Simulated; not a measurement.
The calculation used an electronic-structure code, DFT PBE, scalar-relativistic, plane waves, PAW. Settings: cutoff 420 eV, Γ-centred meshes spaced at most about 0.3 Å⁻¹, and about 0.25 Å⁻¹ or finer for metals (2π included), Gaussian smearing. No spin polarisation.

Temperature and zero-point effects are left out.

Two relaxed structures of La2N3O:

A.

```cif
data_structure
_symmetry_space_group_name_H-M 'P3m1'
_symmetry_Int_Tables_number 156
_cell_length_a 4.0460
_cell_length_b 4.0460
_cell_length_c 8.0139
_cell_angle_alpha 90.000
_cell_angle_beta 90.000
_cell_angle_gamma 120.000
_cell_volume 113.61
loop_
_atom_site_label
_atom_site_type_symbol
_atom_site_symmetry_multiplicity
_atom_site_Wyckoff_symbol
_atom_site_fract_x
_atom_site_fract_y
_atom_site_fract_z
_atom_site_occupancy
La1 La 1 b 0.33333 0.66667 0.31763 1
La2 La 1 c 0.66667 0.33333 0.67879 1
N1 N 1 a 0.00000 0.00000 0.06571 1
N2 N 1 a 0.00000 0.00000 0.91873 1
N3 N 1 c 0.66667 0.33333 0.39035 1
O1 O 1 b 0.33333 0.66667 0.62879 1
```

B.

```cif
data_structure
_symmetry_space_group_name_H-M 'P1'
_symmetry_Int_Tables_number 1
_cell_length_a 4.0889
_cell_length_b 4.4456
_cell_length_c 7.3626
_cell_angle_alpha 106.915
_cell_angle_beta 101.127
_cell_angle_gamma 90.011
_cell_volume 125.41
loop_
_atom_site_label
_atom_site_type_symbol
_atom_site_symmetry_multiplicity
_atom_site_Wyckoff_symbol
_atom_site_fract_x
_atom_site_fract_y
_atom_site_fract_z
_atom_site_occupancy
La1 La 1 a 0.97299 0.13550 0.83964 1
La2 La 1 a 0.35909 0.48491 0.52829 1
N1 N 1 a 0.53654 0.28758 0.13655 1
N2 N 1 a 0.79638 0.34175 0.24289 1
N3 N 1 a 0.40415 0.04670 0.65578 1
O1 O 1 a 0.93085 0.57856 0.72186 1
```

**Question.** Which would you expect to be lower, and how large is the difference?

**Answer.** B is lower, by 25 meV/atom. A has space group P3m1 (No. 156), 18.9 Å³/atom and no gap on its mesh; B has space group P1 (No. 1), 20.9 Å³/atom and no gap. Counting N or O atoms around La (for each partner element, those within 1.25 times its shortest distance or 1.15 times the sum of covalent radii, where it is the nearest in units of that sum or under 1.3; a plus sign parts groups by distance over the sum of covalent radii; a slash parts the counts of unlike sites), A has La 4+3 and B has La 4+3/7. A and B both hold N–N pairs. The lower one is the more open, so pressure narrows the difference. In A, around La on its first site lie 3 N at 2.41 Å, 1 O at 2.49 Å and 3 N at 3.09 Å; N on its first site has 1 N at 1.18 Å; O has 4 La at 2.37–2.49 Å; 3 more sites not described. In B, La on its first site has 2 O at 2.37 Å, 2 N at 2.39–2.42 Å, 1 N at 2.78 Å and 2 N at 3.01–3.07 Å; N on its first site is surrounded by 1 N at 1.17 Å, 1 La at 2.78 Å and 2 La at 2.99–3.01 Å; O has 4 La at 2.37–2.46 Å; 3 more sites not described. Both come from invented guesses.

The k mesh leaves some 4 meV/atom of noise in the energy of each metallic cell. In P3m1, P1 an odd number of electrons in the primitive cell allows no gap without spin; a larger cell or a magnetic state could open one. A magnetic state wasn't ruled out in cells without spin, among them P3m1, P1. Cells relaxed within their symmetry can be saddle points.
